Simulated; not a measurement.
A crystal relaxed with r2SCAN has space group Amm2 (No. 38) and a = 3.858 Å, b = 7.771 Å, c = 11.018 Å.

```csv
atom,site,x,y,z
B,2a,0.0000,0.5000,0.4983
B,4e,0.5000,0.7476,0.2506
Ga,2a,0.0000,0.5000,0.9985
Xx,2b,0.5000,0.5000,0.6244
Xx,4d,0.0000,0.2346,0.8679
Xx,2b,0.5000,0.5000,0.1418
```

r2SCAN gives an indirect gap of 0.05 eV, from Γ to T; the least direct gap is 0.19 eV at Γ. (With 0.02 eV of smearing so small a gap leaves both edges partly filled, and it could close between the points sampled.) With HSE06 the valence top lies at Γ and the conduction bottom at T, 0.42 eV higher; the smallest vertical gap, at Γ, is 0.60 eV. Meshes: r2SCAN 6×4×4, HSE06 4×2×2.

**Question.** Which element is Xx?
A. Nb
B. Bi
C. N
D. Sb

**Answer.** D. Xx is Sb: GaB3Sb4 as one 8-atom ordering (Amm2) on the zincblende lattice. B is surrounded by 4 Sb at 2.32–2.38 Å; B is surrounded by 4 Sb at 2.27–2.40 Å; Ga is surrounded by 4 Sb at 2.49–2.51 Å; Sb is surrounded by 4 B at 2.38–2.40 Å; Sb is surrounded by 3 B at 2.32 Å and 1 Ga at 2.51 Å; Sb is surrounded by 2 B at 2.27 Å and 2 Ga at 2.49 Å.

The cell comes from a prototype generator: it can be a known phase or a hypothetical one. Spin polarisation is off.

Spin-orbit coupling is left out, which matters wherever the heavy atoms make up the band edges.

The meshes of the hybrids are coarse, so their gaps aren't converged to the digits shown.

Timing: 5 timed runs behind this (inputs of 8 atoms) needed 15 to 96 s of wall time each (median 46 s), on 4 threads of Arm Neoverse V2. For example: r2SCAN single point, 15 s; r2SCAN relaxation, 75 s; HSE06 single point, 96 s. This isn't a like-for-like benchmark. The hosts were shared, so the times are rough. The program was a development build.
